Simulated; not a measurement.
Computed with DFT PBE, scalar-relativistic, plane waves, PAW, and for the lanthanide a 4f-in-core norm-conserving potential. Settings: cutoff 690 eV, Γ-centred meshes spaced at most about 0.3 Å⁻¹, and about 0.25 Å⁻¹ or finer for metals (2π included), Gaussian smearing. No spin polarisation.

Temperature and zero-point effects are left out.

Task: Which of these relaxed structures of LiSm is the lowest in energy?
A.

```
CELL_PARAMETERS angstrom
0.00000 3.73246 3.73246
3.73246 0.00000 3.73246
3.73246 3.73246 0.00000
ATOMIC_POSITIONS crystal
Li 0.00000 0.00000 0.00000
Li 0.25000 0.25000 0.25000
Sm 0.50000 0.50000 0.50000
Sm 0.75000 0.75000 0.75000
```

B.

```
CELL_PARAMETERS angstrom
3.41942 0.00000 0.00000
-1.70971 2.96131 0.00000
0.00000 0.00000 5.55053
ATOMIC_POSITIONS crystal
Li 0.00000 0.00000 0.50000
Sm 0.66667 0.33333 0.00000
```

C.

```
CELL_PARAMETERS angstrom
3.77333 0.00000 0.00000
0.00000 3.77333 0.00000
0.00000 0.00000 3.77333
ATOMIC_POSITIONS crystal
Li 0.00000 0.00000 0.00000
Sm 0.50000 0.50000 0.50000
```

Result: C. The next of these, B, lies 14 meV/atom higher. Forms: C caesium chloride type, Pm-3m; B P-6m2; A NaTl (B32) type, Fd-3m. Counting all near atoms (those within 1.25 times the shortest distance at each site; a plus sign parts nearer from farther groups): C has Li 8+6, Sm 8+6; B has Li 12, Sm 12; A has Li 8+6, Sm 8+6. All come from invented guesses. The lowest form computed isn't among them: it has space group P4/nmm (No. 129), 26.8 Å³/atom and lies 97 meV/atom below the best shown. Even the lowest of the cells shown lies +0.15 eV/atom against the elements.

For metals, differences of a few meV/atom aren't resolved. Cells relaxed within their symmetry can be saddle points. Some structure types and database cells were kept out of the candidates from the start, so a known form may be missing.

The lanthanide is trivalent by construction, without f bands, f moments or other valences. The reference runs of the other elements, and any phases without the lanthanide, used 420 eV, which shifts energies against them by under 10 meV/atom. The lanthanide's reference is the lowest of its hcp, dhcp and fcc cells.
